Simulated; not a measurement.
**YPO$_{4}$ (I4_1/amd) at 2 levels of theory**

One geometry, relaxed with PBE; plane waves with PAW potentials, scalar-relativistic. No spin polarisation. Gaps are the least over mesh and band path; pressure is positive in compression.

```
CELL_PARAMETERS angstrom
-3.48861 3.48861 3.02705
3.48861 -3.48861 3.02705
3.48861 3.48861 -3.02705
ATOMIC_POSITIONS crystal
Y 0.75000 0.25000 0.50000
Y 0.00000 0.00000 0.00000
P 0.25000 0.75000 0.50000
P 0.50000 0.50000 0.00000
O 0.08922 0.76330 0.67408
O 0.08922 0.41514 0.32592
O 0.58486 0.91078 0.67408
O 0.23670 0.91078 0.32592
O 0.66078 0.48670 0.82592
O 0.66078 0.83486 0.17408
O 0.16514 0.33922 0.82592
O 0.51330 0.33922 0.17408
```

```tsv
level	cutoff (eV)	k mesh	gap (eV)	pressure (GPa)
PBE	420	6×6×6	5.89	0.0
```

**Question.** What comes out on the same cell with r2SCAN?

**Answer.**
```
 level  cutoff (eV)  k mesh  gap (eV)  pressure (GPa)
r2SCAN          500   6×6×6      6.52            -5.0
```

The cell was reached from a generator's guess, though it ends in a space group that the part of the Crystallography Open Database at hand lists for this formula.

Wall-clock times with 12 atoms in the input, where recorded: PBE cell relaxation (2 runs), 76 s to 2.8 min each; PBE single point, 2.6 min; r2SCAN single point, 4.3 min. They ran on one thread of Arm Neoverse N1. This isn't a like-for-like benchmark. The hosts were shared with other jobs. The program was a development build.
